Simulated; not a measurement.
Theory: DFT PBE, scalar-relativistic, plane waves, PAW. Settings: cutoff 420 eV, Γ-centred meshes spaced at most about 0.3 Å⁻¹, and about 0.25 Å⁻¹ or finer for metals (2π included), Gaussian smearing. No spin polarisation.

Temperature and zero-point effects are left out.

Two forms of SnPb3Se4 were relaxed alike.

A. Space group Cmmm (No. 65), orthorhombic, a = 8.742 Å, b = 12.363 Å, c = 4.371 Å. Sn has 6 Se at 3.06 Å; Pb on a site of symmetry 2/m has 6 Se at 3.09 Å; Pb on a site of symmetry mmm has 6 Se at 3.12 Å; Se on a site of symmetry m2m is surrounded by 1 Sn at 3.06 Å and 5 Pb at 3.09–3.12 Å; Se on a site of symmetry 2mm is surrounded by 2 Sn at 3.06 Å and 4 Pb at 3.09–3.12 Å.

B. Space group P4/mmm (No. 123), tetragonal, a = 4.371 Å, c = 12.363 Å. Around Sn lie 6 Se at 3.04–3.09 Å; Pb on a site of symmetry 4mm has 6 Se at 3.08–3.11 Å; Pb on a site of symmetry 4/mmm has 6 Se at 3.09–3.14 Å; Se on a site of symmetry 4/mmm is surrounded by 2 Pb at 3.08 Å and 4 Sn at 3.09 Å; Se on a site of symmetry 4mm has 1 Sn at 3.04 Å and 5 Pb at 3.09–3.14 Å; 1 more site not described.

Problem. Which arrangement of the elements on these sites is preferred, and by what margin?

Solution. They are level within the accuracy (under 1 meV/atom apart). The two share one framework of sites and differ in which element sits where. A has Sn and Pb ordered on rock salt sites, space group Cmmm (No. 65), 29.5 Å³/atom and no gap on its mesh; B has Sn and Pb ordered on rock salt sites, space group P4/mmm (No. 123), 29.5 Å³/atom and no gap. Counting Se atoms around Pb and Sn (those within 1.25 times the shortest such distance or 1.15 times the sum of covalent radii, 1.27 where that leaves under three; the shortest distance is added where it exceeds 1.18 times the sum of covalent radii), A has Sn 6 from 3.1 Å, Pb 6 and B has Sn 6, Pb 6. Both come from invented guesses. Shaken at random and relaxed again, B came back. Checks on B: imaginary modes on a 2×2×1 q mesh (to 48i cm⁻¹).

The k mesh leaves some 4 meV/atom of noise in the energy of each metallic cell. Spin–orbit coupling, which can matter for Pb, is left out. The zero gap of Cmmm, P4/mmm may come from the functional, which often closes small gaps. Cells without such a test can be saddle points.
